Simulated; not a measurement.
**V, hcp: geometry optimisation**

Computed with DFT, BLYP, plane waves (420 eV) with PAW, scalar-relativistic. The PAW files were generated under PBE, with cores re-solved for the functional.

k-point mesh 13×13×7, Fermi-Dirac smearing 0.1 eV, no spin polarisation. Cell and atoms relax.

Starting structure:

```yaml
crystal:
  lattice:
    - [2.6940739632, 0.0, 0.0]
    - [-1.3470369816, 2.3331364918, 0.0]
    - [0.0, 0.0, 4.3994227819]
  atoms:
    - { symbol: V, position: [0.3333333333, 0.6666666667, 0.25] }
    - { symbol: V, position: [0.6666666667, 0.3333333333, 0.75] }
hamiltonian:
  xc: blyp
  pseudopotentials:
    kind: paw
    paw:
      V: "pseudopotentials/V.paw"
basis:
  ecutwfc: 420
  fft_grid_basis: typed
kpoints:
  mp_grid: { grid: [13, 13, 7], shift: [0, 0, 0] }
magnetization:
  spin_polarized: false
scf:
  occupations: { method: fermi_dirac, width: 0.1 }
relax:
  max_steps: 60
  f_tol: 0.01
  cell: {}
output:
  write_density: true
  write_potential: true
  elf: true
  volumetric_format: npy
```

**Question.** What cell does the relaxation end in?

**Answer.** P6_3/mmc with a = 2.624 Å, c = 4.790 Å (c/a = 1.825); 14.29 Å³ per atom against 13.83 at the start (3.3 %).

**Question.** How much energy does the relaxation gain?

**Answer.** 48.2 meV per atom.

The BLYP relaxation behind this (2 atoms in its input) took 19 s of wall time on 2 threads (processor not recorded). The program was a development build.
